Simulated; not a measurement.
RbH (CsCl type): G0W0 against its settings

RbH (CsCl type), relaxed with r2SCAN; one-shot G0W0 without spin-orbit coupling. The cell comes from a prototype generator: it can be a known phase or a hypothetical one. Spin polarisation is off.

```yaml
crystal:
  lattice:
    - [3.56842, 0.00000, 0.00000]
    - [0.00000, 3.56842, 0.00000]
    - [0.00000, 0.00000, 3.56842]
  atoms:
    - { symbol: Rb, position: [0.00000, 0.00000, 0.00000] }
    - { symbol: H, position: [0.50000, 0.50000, 0.50000] }
```

Gaps are read over the mesh points alone. G0W0 values are finite-basis, finite-mesh values.

| start | potentials | frequency model | mesh | empty bands | screening cutoff (eV) | Kohn-Sham gap (eV) | G0W0 gap (eV) |
| --- | --- | --- | --- | --- | --- | --- | --- |
| PBE | PAW | contour deformation | 6×6×6 | 103 | 100 | 2.37 | 4.30 |
| PBE | PAW | contour deformation | 6×6×6 | 249 | 180 | 2.37 | 4.37 |
| PBE | PAW | contour deformation | 6×6×6 | 483 | 260 | 2.37 | 4.38 |
| HSE06 | PAW | contour deformation | 6×6×6 | 249 | 180 | 3.32 | 4.96 |
| r2SCAN | PAW | contour deformation | 6×6×6 | 249 | 180 | 2.94 | 4.75 |
| PBE0 | PAW | contour deformation | 6×6×6 | 249 | 180 | 4.01 | 5.20 |
| PBE | PAW | Godby-Needs pole | 6×6×6 | 249 | 180 | 2.37 | 4.52 |
| PBE | PAW | contour deformation | 8×8×8 | 73 | 80 | 2.37 | 4.25 |
| PBE | norm-conserving | contour deformation | 6×6×6 | 249 | 180 | 2.37 | 4.38 |

Over the mesh points the PBE gap of 2.37 eV becomes a quasiparticle gap of 4.38 eV (R to X), a change of +2.01 eV. Renormalisation factors Z lie between 0.72 and 0.83.

Raising bands and cutoff together moves the gap by +0.07 eV (100 to 180 eV), then +0.02 eV (180 to 260 eV); the last step is small, which bounds nothing strictly. Starting from HSE06 (3.32 eV against PBE's 2.37 eV) gives 4.96 eV, +0.59 eV from G0W0@PBE at the same screening cutoff. Starting from r2SCAN (2.94 eV against PBE's 2.37 eV) gives 4.75 eV, +0.38 eV from G0W0@PBE at the same screening cutoff. Starting from PBE0 (4.01 eV against PBE's 2.37 eV) gives 5.20 eV, +0.84 eV from G0W0@PBE at the same screening cutoff. The Godby-Needs plasmon pole differs from contour deformation by +0.15 eV. Norm-conserving potentials (wave cutoff 980 eV against 420 eV) shift the quasiparticle gap by +0.02 eV and the PBE gap by 0.00 eV. r2SCAN runs take a wave cutoff of 500 eV.

Time and hardware: 9 timed runs behind this (inputs of 2 atoms) took 6.9 to 31 s of wall time each (median 17 s), on one NVIDIA H100 GPU, with 2 threads of AMD EPYC 7R13 (Zen 3). The hosts were shared with other jobs. The program was a development build.
